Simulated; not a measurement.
Theory: DFT PBE, scalar-relativistic, plane waves, PAW. All cells share a 420 eV cutoff and Γ-centred k meshes spaced at most about 0.3 Å⁻¹ (about 0.25 or finer for metals, 2π included). No spin polarisation in the final relaxations.

Temperature and zero-point effects are left out. All come from trial cells, and lower structures may exist.

Question: Order these relaxed structures of MgNi3Te4 by energy, lowest first, with the energy over the lowest of them.
A.

```xyz
8
Lattice="4.1015 0.0000 0.0000 -2.0508 3.5520 0.0000 0.0000 0.0000 11.2348" Properties=species:S:1:pos:R:3 pbc="T T T"
Mg    0.0000    0.0000    0.0000
Ni    0.0000    0.0000    5.6174
Ni    0.0000    0.0000    2.9417
Ni    0.0000    0.0000    8.2930
Te    0.0000    2.3680    1.7562
Te    0.0000    2.3680    6.8680
Te    2.0508    1.1840    4.3668
Te    2.0508    1.1840    9.4786
```

B.

```xyz
8
Lattice="5.9125 0.0000 0.0000 0.0000 5.9125 0.0000 0.0000 0.0000 5.9125" Properties=species:S:1:pos:R:3 pbc="T T T"
Mg    0.0000    0.0000    0.0000
Ni    0.0000    2.9563    2.9563
Ni    2.9563    0.0000    2.9563
Ni    2.9563    2.9563    0.0000
Te    1.6125    1.6125    4.3000
Te    1.6125    4.3000    1.6125
Te    4.3000    1.6125    1.6125
Te    4.3000    4.3000    4.3000
```

Answer: A (0 meV/atom), B (83 meV/atom). Forms: A Mg and Ni ordered on nickel arsenide sites, P-3m1; B Mg and Ni ordered on zinc blende sites, P-43m. Counting Te atoms around Mg and Ni (those within 1.25 times the shortest such distance or 1.15 times the sum of covalent radii): A has Mg 6, Ni 6; B has Mg 4, Ni 4.

Spin–orbit coupling, which can matter for Te, is left out. Trial moments died out on the coarse mesh in P-3m1 and P-43m; another magnetic start might hold. With atoms moved at random, P-3m1 came back. Other cells relaxed within their symmetry can be saddle points. Some candidate types were left out of the draw beforehand, so a known form may be missing.

Wall time of the runs with 8 atoms in the input, where recorded: PBE single point (2 runs), 36 to 52 s each; PBE cell relaxation (2 runs), 1.9 to 5.1 min each. They ran on one thread of Intel Xeon Platinum 8259CL (Skylake/Cascade Lake). Launch command: `dft run input.yaml --threads 1 --pin off --max-ram 2560MiB --backend cpu --events-out ev --progress --plain --runs-dir out`. This isn't a like-for-like benchmark. The hosts were shared with other jobs. The program was a development build.
